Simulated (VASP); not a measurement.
# Ag: stacking-fault energies

Ag, Fm-3m (no. 225), 6 atoms in the cell. PBE, tilted supercell; PAW potentials Ag (PBE set).

Layers: 6; Slip plane: (111); Slip vector: 1/6<112>.

## Input

INCAR.step1:
```
SYSTEM = Ag
ALGO = Normal ; EDIFF = 1E-7
EDIFFG = -0.005 ; ENCUT = 380
IBRION = 2 ; ISIF = 3
ISMEAR = 1 ; KPAR = 4
LASPH = .True. ; LCHARG = .False.
LREAL = .False. ; LWAVE = .False.
NELM = 100 ; NSW = 30
PREC = Accurate ; SIGMA = 0.15
```

INCAR.step2:
```
SYSTEM = Ag
ALGO = Normal ; EDIFF = 1E-6
ENCUT = 320 ; ISMEAR = 1
KPAR = 4 ; LASPH = .True.
LCHARG = .False. ; LREAL = .False.
LWAVE = .False. ; NCORE = 1
NELM = 100 ; PREC = Accurate
SIGMA = 0.4
```

INCAR.step3, as INCAR.step2 but for:
```
+ EDIFFG = -0.02
+ IBRION = 2
+ NSW = 20
```

KPOINTS.step1:
```
k-points
0
Gamma
  14 14 14
```

KPOINTS.step2:
```
Automatic mesh
0
Gamma
  16 16 3
  0 0 0
```

POSCAR.step1:
```
Ag
1.0
    0.0000000000      2.0427500000      2.0427500000
    2.0427500000      0.0000000000      2.0427500000
    2.0427500000      2.0427500000      0.0000000000
Ag
1
Direct
    0.0000000000      0.0000000000      0.0000000000
```

POSCAR.step2:
```
Ag
1.0
    2.0678172904     -2.0678172904      0.0000000000
    0.0000000000      2.0678172904     -2.0678172904
    8.2712691616      8.2712691616      8.2712691616
Ag
6
Direct
    0.3333333330      0.6666666670      0.0833316670
    0.6666666670      0.3333333330      0.2499983330
    0.0000000000      0.0000000000      0.4166650000
    0.3333333330      0.6666666670      0.5833316670
    0.6666666670      0.3333333330      0.7499983330
    0.0000000000      0.0000000000      0.9166650000
```

POSCAR.step3:
```
Ag
1.0
    2.0678172904     -2.0678172904      0.0000000000
    0.0000000000      2.0678172904     -2.0678172904
    7.9266329465      8.4435872691      8.4435872691
Ag
6
Selective dynamics
Direct
    0.3472219440      0.6736109720      0.0833316670  F F T
    0.7083330560      0.3541665280      0.2499983330  F F T
    0.0694441670      0.0347220830      0.4166650000  F F T
    0.4305552780      0.7152776390      0.5833316670  F F T
    0.7916663890      0.3958331940      0.7499983330  F F T
    0.1527775000      0.0763887500      0.9166650000  F F T
```

POSCAR.step4:
```
Ag
1.0
    2.0678172904     -2.0678172904      0.0000000000
    0.0000000000      2.0678172904     -2.0678172904
    7.5819967314      8.6159053766      8.6159053766
Ag
6
Selective dynamics
Direct
    0.3611105560      0.6805552780      0.0833316670  F F T
    0.7499994440      0.3749997220      0.2499983330  F F T
    0.1388883330      0.0694441670      0.4166650000  F F T
    0.5277772220      0.7638886110      0.5833316670  F F T
    0.9166661110      0.4583330560      0.7499983330  F F T
    0.3055550000      0.1527775000      0.9166650000  F F T
```

POSCAR.step5:
```
Ag
1.0
    2.0678172904     -2.0678172904      0.0000000000
    0.0000000000      2.0678172904     -2.0678172904
    7.2373605164      8.7882234842      8.7882234842
Ag
6
Selective dynamics
Direct
    0.3749991670      0.6874995830      0.0833316670  F F T
    0.7916658330      0.3958329170      0.2499983330  F F T
    0.2083325000      0.1041662500      0.4166650000  F F T
    0.6249991670      0.8124995830      0.5833316670  F F T
    0.0416658330      0.5208329170      0.7499983330  F F T
    0.4583325000      0.2291662500      0.9166650000  F F T
```

POSCAR.step6:
```
Ag
1.0
    2.0678172904     -2.0678172904      0.0000000000
    0.0000000000      2.0678172904     -2.0678172904
    6.8927243013      8.9605415917      8.9605415917
Ag
6
Selective dynamics
Direct
    0.3888877780      0.6944438890      0.0833316670  F F T
    0.8333322220      0.4166661110      0.2499983330  F F T
    0.2777766670      0.1388883330      0.4166650000  F F T
    0.7222211110      0.8611105560      0.5833316670  F F T
    0.1666655560      0.5833327780      0.7499983330  F F T
    0.6111100000      0.3055550000      0.9166650000  F F T
```

Commands (each step's output is kept before the next begins):
```
cat potpaw_PBE.64/Ag/POTCAR > POTCAR
cp INCAR.step1 INCAR
cp KPOINTS.step1 KPOINTS
cp POSCAR.step1 POSCAR
mpirun -np 4 vasp_std > vasp.out
rm WAVECAR CHG
cp INCAR.step2 INCAR
cp KPOINTS.step2 KPOINTS
cp POSCAR.step2 POSCAR
mpirun -np 4 vasp_std > vasp.out
rm WAVECAR CHG
cp INCAR.step3 INCAR
cp POSCAR.step3 POSCAR
mpirun -np 4 vasp_std > vasp.out
rm WAVECAR CHG
cp POSCAR.step4 POSCAR
mpirun -np 4 vasp_std > vasp.out
rm WAVECAR CHG
cp POSCAR.step5 POSCAR
mpirun -np 4 vasp_std > vasp.out
rm WAVECAR CHG
cp POSCAR.step6 POSCAR
mpirun -np 4 vasp_std > vasp.out
```

## Result

- Stable fault (mJ/m²): 37
- Highest of the places run (mJ/m²): 112
- Fault area a cell (Å²): 7.406

Energy along the slip:

| Share of the slip vector | mJ/m² |
|---|---|
| 0.00 | 0 |
| 0.25 | 58 |
| 0.50 | 112 |
| 0.75 | 86 |
| 1.00 | 37 |

Limits: the atoms relax along the third lattice vector alone, which leans a little with the slip; the slip tilts the cell and so moves its k mesh: in metals the stable fault's energy is sure to about 30 mJ/m² alone, so a small one isn't resolved.

VASP 6.6.1 took 1156 s on 4 cores (Intel Xeon Platinum 8375C @ 2.90GHz (Ice Lake)), a shared host.
